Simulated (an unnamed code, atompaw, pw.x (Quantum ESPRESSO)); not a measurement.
## Se (Z = 34): does the PAW (atompaw) potential hold in the solid?

atompaw 4.2.0.5 input, output lines left out:

```
Se 34
GGA-PBE scalarrelativistic loggrid 1500 logderivrange -6 5 276
4 4 3 0 0 0
4 1 4
0 0 0
c
c
c
v
c
c
v
v
2
2.00 1.80 1.65 1.80
y
2
n
y
3.35
n
y
-2.15
n
bloechl sinc
3 0.5 troulliermartins
```

Atomic tests: cutoffs needed: 70 Ry and 80 Ry (the cutoffs (Ry, on a coarse ladder) from which the occupation-weighted sum of valence levels, in a spherical-Bessel basis at the reference potential, stays within 10 and 1 mRy of its value at 400 Ry); ghost test: no extra level below or beside the all-electron valence levels (s, p, d, f tested) (spherical-Bessel basis up to 400 Ry, 20 bohr box); lowest eigenvalue of the overlap operator: 0.32 (s channel).

Crystal test: sc Se in pw.x 7.5, no spin, 12³ k-points, Fermi–Dirac smearing 0.01 Ry, cutoffs 100/900 Ry. The reference is all-electron LAPW (unnamed code) with the same functional, mesh and smearing; V0 and B0 come from Birch–Murnaghan fits to the pressures at five volumes. Errors are pseudo minus all-electron; Δ is the rms difference of the E(V) curves that follow from these fits, minima aligned, over ±6 % about the mean V0. Mesh and smearing are coarse, so the numbers serve the comparison and aren't converged zero-temperature values; the lattice is a test structure that the element need not adopt.

All-electron: a0 = 2.833 Å (V0 = 22.73 Å³/atom), B0 = 70.2 GPa.

Q: How far does the potential miss the all-electron equation of state?

A: mean pressure error (GPa): +0.03; a0 (Å): 2.833; a0 error (%): +0.01; B0 error (%): +0.0; Δ (meV/atom): 0.1.

| V (Å³/atom) | P all-electron (GPa) | P pseudo (GPa) |
| --- | --- | --- |
| 21.692 | 3.66 | 3.70 |
| 22.263 | 1.54 | 1.57 |
| 22.834 | -0.31 | -0.28 |
| 23.405 | -1.91 | -1.89 |
| 23.976 | -3.30 | -3.28 |

Q: At the middle volume, how do free energy and pressure move when the wave cutoff is lowered (ecutrho held at 900 Ry)?

A:

```json
{"cutoff (Ry)": "45", "shift of F (meV/atom)": "+3564.1", "shift of P (GPa)": "-98.26"}
{"cutoff (Ry)": "60", "shift of F (meV/atom)": "+383.7", "shift of P (GPa)": "-17.56"}
{"cutoff (Ry)": "80", "shift of F (meV/atom)": "+6.7", "shift of P (GPa)": "-0.61"}
```

The run at the middle volume (84 k-points, 9 iterations) took about 40 s on one core of a shared host (Intel(R) Xeon(R) Platinum 8488C, 96 threads, 744 GiB, load 26).
